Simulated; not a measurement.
# LuIn₂BrO₂: competing structures

Theory: DFT PBE, scalar-relativistic, plane waves, PAW. Settings: cutoff 420 eV, Γ-centred meshes spaced at most about 0.3 Å⁻¹, and about 0.25 Å⁻¹ or finer for metals (2π included), Gaussian smearing. No spin polarisation.

Energies over the elements count from the elements' standard structures at the same level (O₂ as a molecule), with no fitted energy shifts. The references include crystalline Br.

These are static total energies at zero pressure. Larger cells and other orderings weren't all tried, so the list isn't exhaustive. Weakly bound directions are ill-defined at this level, which has no dispersion term (R3m), and this can change margins and order among such cells. Kohn–Sham gaps at this level usually fall short of measured ones. The reference form of Br is held partly by dispersion forces, which this level lacks.

Invented guesses were relaxed alike, and ends that match in structure were merged. ΔE counts from the first row. Coordination counts Br or O atoms around In and Lu (for each partner element, those within 1.25 times its shortest distance or 1.15 times the sum of covalent radii, where it is the nearest in units of that sum or under 1.3; a plus sign parts groups by distance over the sum of covalent radii; the shortest distance is added where it exceeds 1.18 times the sum of covalent radii; a slash parts the counts of unlike sites).

```json
{"#": "1", "reached from": "LaGdBr2O2 type (P4mm)", "type and space group": "P4mm (No. 99)", "atoms": "6", "Å³/atom": "22.2", "coordination": "Lu 4+4, In 4/4 from 3.8 Å", "ΔE (meV/atom)": "0", "gap on mesh (eV)": "0.34"}
{"#": "2", "reached from": "LiYbCu2P2 type (P-3m1)", "type and space group": "P-3m1 (No. 164)", "atoms": "6", "Å³/atom": "20.0", "coordination": "Lu 6, In 3 from 3.2 Å", "ΔE (meV/atom)": "74", "gap on mesh (eV)": "0.08"}
{"#": "3", "reached from": "CdIn2SnAu2 type (R3m)", "type and space group": "R3m (No. 160)", "atoms": "6", "Å³/atom": "24.9", "coordination": "Lu 4, In 3/3 from 2.5 Å", "ΔE (meV/atom)": "98", "gap on mesh (eV)": "0.03"}
{"#": "4", "reached from": "Sr2CuSeO2 type (P4/mmm)", "type and space group": "P4/mmm (No. 123)", "atoms": "6", "Å³/atom": "21.1", "coordination": "Lu 4+2, In 4 from 2.8 Å", "ΔE (meV/atom)": "135", "gap on mesh (eV)": "0.08"}
```

The lowest: Space group P4mm (No. 99), tetragonal, a = 3.859 Å, c = 8.943 Å. Around Lu lie 4 O at 2.17 Å, 4 Br at 3.31 Å and 4 In at 3.49 Å; around In on its first site lie 4 In at 3.52 Å, 4 Br at 3.82 Å, 4 In at 3.86 Å and 4 O at 3.91 Å; around In on its second site lie 4 O at 2.26 Å, 4 Lu at 3.49 Å and 4 In at 3.52 Å; Br is surrounded by 4 Lu at 3.31 Å, 4 O at 3.46 Å and 4 In at 3.82 Å; O is surrounded by 2 Lu at 2.17 Å, 2 In at 2.26 Å, 4 O at 2.73 Å, 2 Br at 3.46 Å, 4 O at 3.86 Å and 2 In at 3.91 Å. Its energy over the elements is −1.702 eV/atom. A negative formation energy is needed for stability but isn't enough: competing phases decide. An observed structure of this formula, if there is one, may be missing.

```cif
data_structure
_symmetry_space_group_name_H-M 'P 1'
_symmetry_Int_Tables_number 1
_cell_length_a 3.8591
_cell_length_b 3.8591
_cell_length_c 8.9429
_cell_angle_alpha 90.000
_cell_angle_beta 90.000
_cell_angle_gamma 90.000
_cell_volume 133.19
loop_
_atom_site_label
_atom_site_type_symbol
_atom_site_fract_x
_atom_site_fract_y
_atom_site_fract_z
_atom_site_occupancy
Lu1 Lu 0.50000 0.50000 0.04146 1
In1 In 0.50000 0.50000 0.53373 1
In2 In 0.00000 0.00000 0.28561 1
Br1 Br 0.00000 0.00000 0.83268 1
O1 O 0.50000 0.00000 0.15326 1
O2 O 0.00000 0.50000 0.15326 1
```

The second: Space group P-3m1 (No. 164), trigonal, a = 3.506 Å, c = 11.287 Å. Around Lu lie 6 O at 2.29 Å, 6 Lu at 3.51 Å and 6 In at 3.78 Å; In has 3 O at 2.93 Å, 3 Br at 3.18 Å, 6 In at 3.51 Å and 3 Lu at 3.78 Å; Br has 6 In at 3.18 Å and 6 Br at 3.51 Å; around O lie 3 Lu at 2.29 Å and 3 In at 2.93 Å. The shortest distance is 2.17 Å (Lu–O) in the first and 2.29 Å (Lu–O) in the second. Cells relaxed within their symmetry can be saddle points. Some structure types and database cells were kept out of the candidates from the start, so a known form may be missing.
